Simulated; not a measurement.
# MoTe2 (bilayer, stacking A'B): the band gap by level of theory

All numbers come from an electronic-structure code. (Calculated; non-magnetic; the phase may be known or hypothetical.)

A MoTe2 bilayer, stacking A'B, relaxed with r2SCAN+rVV10. In-plane lattice: a = 3.543 Å, b = 3.543 Å, γ = 120.0°; thickness between the outer nuclei 10.85 Å. Mo has 6 Te at 2.72 Å; Te has 3 Mo at 2.72 Å.

```xyz
6
Lattice="3.5427 0.0000 0.0000 -1.7714 3.0681 0.0000 0.0000 0.0000 45.5344" Properties=species:S:1:pos:R:3 pbc="T T F"
Mo    0.0000    2.0454   10.3666
Te    1.7714    1.0227   12.1600
Te    1.7714    1.0227    8.5734
Mo    0.0000    2.0454   17.6334
Te    0.0000    0.0000   19.4266
Te    0.0000    0.0000   15.8400
```
Two periodic directions, a and b.

Relaxed lattice by functional, symmetry kept:
```
  functional   k mesh  a (Å)  thickness (Å)
r2SCAN+rVV10  12×12×1  3.543          10.85
      PBE-D4  12×12×1  3.508          10.64
```

Gaps on the r2SCAN+rVV10 cell, each the least over its mesh and the special points:
```csv
level,k mesh,gap (eV),kind,edges,least direct gap (eV),rough cost
LDA,12×12×1,1.07,indirect,M–K (0.98) → K,1.07,16 core-seconds
PBE,12×12×1,1.07,direct,K,1.07,19 core-seconds
PBE+SOC,12×12×1,0.94,direct,K,0.94,2 core-minutes
r2SCAN,12×12×1,1.15,indirect,M–K (0.98) → K,1.15,30 core-seconds
HSE06,6×6×1,1.49,indirect,M–K (0.98) → K,1.49,27 core-minutes
PBE0,6×6×1,2.14,indirect,M–K (0.98) → K,2.14,29 core-minutes
```
PBE, PBE+SOC: smearing of 0.02 eV; the others have fixed occupations.
Wave cutoffs: 420 eV, 500 eV (r2SCAN).
Points off the special ones are mesh points or PBE's searched band edges, reused at the other levels. Set aside, since their points miss a band edge that the other levels read or their mesh is too coarse: LC-ωPBE.
Costs come from shared machines and give only the order; PBE's includes the band path. The runs had 4 threads of AMD EPYC 9R45 96-Core Processor (Zen 5) (shared host).

The HSE06 gap is indirect, 1.487 eV (M–K (0.98 of the way from M) to K), below the direct gap of 1.487 eV at K. Least and direct gap differ so little that the kind isn't settled. Spin-orbit coupling changes the PBE gap by -0.13 eV, to 0.94 eV.

r2SCAN covers 18 % of the step from PBE to HSE06, while HSE06 needs about 50 times r2SCAN's cost (on a coarser mesh). Spin-orbit coupling moves the least or the direct gap by up to 0.13 eV, so it has to be included where a tenth of an eV counts. Direct and least gap lie within 0.04 eV at some levels, so the kind of gap isn't settled.

Only the levels marked +SOC include spin-orbit coupling.

The meshes of the hybrids are coarse, so their gaps aren't converged to the digits shown.
